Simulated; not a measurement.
## Levels of theory for In4SbN3 (ordering on zincblende)

All numbers come from an electronic-structure code. The calculation is non-magnetic, and the structure need not be a phase that has been made.

The cell is In4SbN3 as one 8-atom ordering (P-4m2) on the zincblende lattice; cell and atoms were relaxed with r2SCAN. The symmetry is P-4m2 (No. 115, tetragonal); a = 3.696 Å, c = 11.424 Å in the conventional setting, 19.51 Å³ an atom. Around N lie 4 In at 2.18–2.21 Å; around In lie 4 N at 2.19–2.21 Å; around N lie 4 In at 2.19 Å; around In lie 2 N at 2.18 Å and 2 Sb at 2.85 Å; around Sb lie 4 In at 2.85 Å.

Relaxed lattice by functional, symmetry kept:
```
functional  k mesh  a (Å)   c (Å)  volume (Å³/atom)
       PBE   6×6×2  3.721  11.631             20.12
    r2SCAN   6×6×2  3.696  11.424             19.51
```

On this one geometry the levels give:

| level | k mesh | gap (eV) | kind | edges | least direct gap (eV) | rough cost |
| --- | --- | --- | --- | --- | --- | --- |
| PBE | 8×8×2 | none (overlap 0.77) | – | – | – | 60 core-seconds |
| PBE+SOC | 8×8×2 | none (overlap 0.55) | – | – | – | 4 core-minutes |
| r2SCAN | 8×8×2 | none (overlap 0.78) | – | – | – | 70 core-seconds |

All runs use a smearing of 0.02 eV.
Wave cutoffs: 420 eV, 500 eV (r2SCAN).
Points off the special ones are mesh points or PBE's searched band edges, reused at the other levels.
Costs come from shared machines and give only the order; PBE's includes the band path. The runs had 4 threads of Arm Neoverse V2 (shared host).

With r2SCAN the bands overlap by 0.78 eV (counted from 1, band 41 peaks at Γ and band 42 bottoms out at M–Γ (0.75 of the way from M)): no gap. With PBE+SOC the bands overlap by 0.55 eV (counted from 1, band 82 peaks at Γ and band 83 bottoms out at Z–R (0.25 of the way from Z)): no gap.

No level opens a gap, but no hybrid is among them, and semilocal functionals can close a real gap.

Only the levels marked +SOC include spin-orbit coupling.

Where bands overlap the cell is a metal at that level, and these k meshes limit energies, forces and stress.
